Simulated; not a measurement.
## What strain does to CdSiN2 (ordering on zincblende)

An ordered 4-atom cell of CdSiN2 on the zincblende lattice (R3m), relaxed with r2SCAN. Space group R3m (No. 160), trigonal; a = 3.128 Å, c = 17.175 Å in the conventional setting, 12.13 Å³ an atom. Cd has 4 N at 2.15–2.30 Å; Si has 4 N at 1.62–1.92 Å; N has 1 Si at 1.62 Å and 3 Cd at 2.15 Å; N has 3 Si at 1.92 Å and 1 Cd at 2.30 Å.

The axes x, y and z are those of this cell:
```xyz
4
Lattice="1.5639 0.9029 5.7250 -1.5639 0.9029 5.7250 0.0000 -1.8058 5.7250" Properties=species:S:1:pos:R:3 pbc="T T T"
Cd    1.5639    0.9029    5.6684
Si    0.0000    0.0000    8.4555
N     0.0000    0.0000    6.8355
N     0.0000    0.0000   14.8219
```

Unstrained: With HSE06 the gap is 0.630 eV and direct, at Γ. Meshes: HSE06 6×6×6. Strains are changes of length per length. After each strain the atoms were relaxed again with r2SCAN within the symmetry that the strain leaves, so tilts or polar shifts that break it weren't tested; points keep the names that they have in the unstrained zone. The cell comes from a prototype generator: it can be a known phase or a hypothetical one. Spin polarisation is off.

Changes of the least gap in eV (an overlap counts as a negative gap):

| strain | volume change (%) | space group | HSE06 |
| --- | --- | --- | --- |
| isotropic -0.5 % on every length | -1.5 | R3m | +0.062 |
| epitaxial +1.5 % in the xy plane, free normal strain -0.69 % | +2.3 | R3m | -0.007 |
| uniaxial -3.0 % along z | -3.0 | R3m | +0.238 |

Isotropic -0.5 % on every length. HSE06: the gap goes from 0.630 to 0.692 eV (+0.062 eV). For HSE06, dE_g/d ln V = -4.1 eV over this step.

Epitaxial +1.5 % in the xy plane, free normal strain -0.69 %. HSE06: the gap goes from 0.630 to 0.623 eV (-0.007 eV).

Uniaxial -3.0 % along z, other directions held. HSE06: the gap goes from 0.630 to 0.868 eV (+0.238 eV).

Spin-orbit coupling is left out.

Time and hardware: 4 timed runs behind this (HSE06 single point; inputs of 4 atoms) took 5.6 to 8.9 min of wall time each, on 2 threads (processor not recorded). Launch command: `dft run input.yaml --threads 2 --pin off --max-ram 2211MiB --backend cpu --events-out ev --progress --plain --runs-dir out`. The program was a development build.
